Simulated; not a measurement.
Method: DFT PBE, scalar-relativistic, plane waves, PAW. Cutoff 420 eV, Γ-centred meshes of about 0.25 Å⁻¹ or finer for metals and 0.3 Å⁻¹ for insulators (2π included), Gaussian smearing. No spin polarisation.

This relaxed Tl2Te2S cell comes from a structure search over trial cells.

```
CELL_PARAMETERS angstrom
4.76650 -2.92359 0.00247
4.76650 2.92359 0.00247
-2.80053 0.00000 7.37012
ATOMIC_POSITIONS crystal
Tl 0.84303 0.84303 0.95237
Tl 0.65246 0.65246 0.39305
Te 0.48840 0.48840 0.74396
Te 0.04926 0.04926 0.67993
S 0.99108 0.99108 0.35469
```

Wave vectors count in units of this cell's reciprocal vectors.

Task: Is this structure dynamically stable, and if not, what does it turn into?

Result: No. The phonons on a 2×2×1 q mesh of the computed 5-atom cell go imaginary, to 76i cm⁻¹ at q = (0.00, 0.00, 0.00). (Phonon run: 6×6×4 k mesh, Gaussian smearing of 0.10 eV.) With atoms moved at random and symmetry off, it falls by 20 meV/atom into P1 (No. 1). Conventional cell: a = 4.823 Å, b = 5.978 Å, c = 7.646 Å, α = 75.4°, β = 75.3°, γ = 73.0°. Tl on its first site is surrounded by 1 S at 2.95 Å, 1 Te at 3.21 Å and 3 Te at 3.43–3.56 Å; around Tl on its second site lie 1 S at 3.18 Å, 2 S at 3.45–3.52 Å and 3 Te at 3.54–3.66 Å; Te on its first site is surrounded by 1 Te at 2.85 Å, 1 Tl at 3.21 Å, 1 Te at 3.32 Å and 3 Tl at 3.54–3.66 Å; S has 1 Te at 2.42 Å, 1 Tl at 2.95 Å, 1 Tl at 3.18 Å and 2 Tl at 3.45–3.52 Å; 1 more site not described.

```yaml
crystal:
  lattice:
    - [4.82341, 0.00000, 0.00000]
    - [1.74564, 5.71778, 0.00000]
    - [1.93802, 1.42152, 7.25846]
  atoms:
    - { symbol: Tl, position: [0.72901, 0.13701, 0.95414] }
    - { symbol: Tl, position: [0.92839, 0.39927, 0.39576] }
    - { symbol: Te, position: [0.23743, 0.49713, 0.73492] }
    - { symbol: Te, position: [0.39527, 0.93665, 0.67999] }
    - { symbol: S, position: [0.63437, 0.00571, 0.35919] }
```

These runs have no spin–orbit coupling, which can matter for Te and Tl. Phonons of metals hang on the k mesh and the smearing.

Wall-clock times, where recorded: PBE cell relaxation (2 runs, 5 atoms), 4 to 7.1 min each on one thread; PBE phonon run, 16 min on 3 threads. They ran on Arm Neoverse V1. Launch command of the longest: `dft run input.yaml --threads 3 --pin off --max-ram 7680MiB --backend cpu --events-out ev --progress --plain --runs-dir out`. Each time covers all that its run computed. The hosts were shared, and the program was a development build.
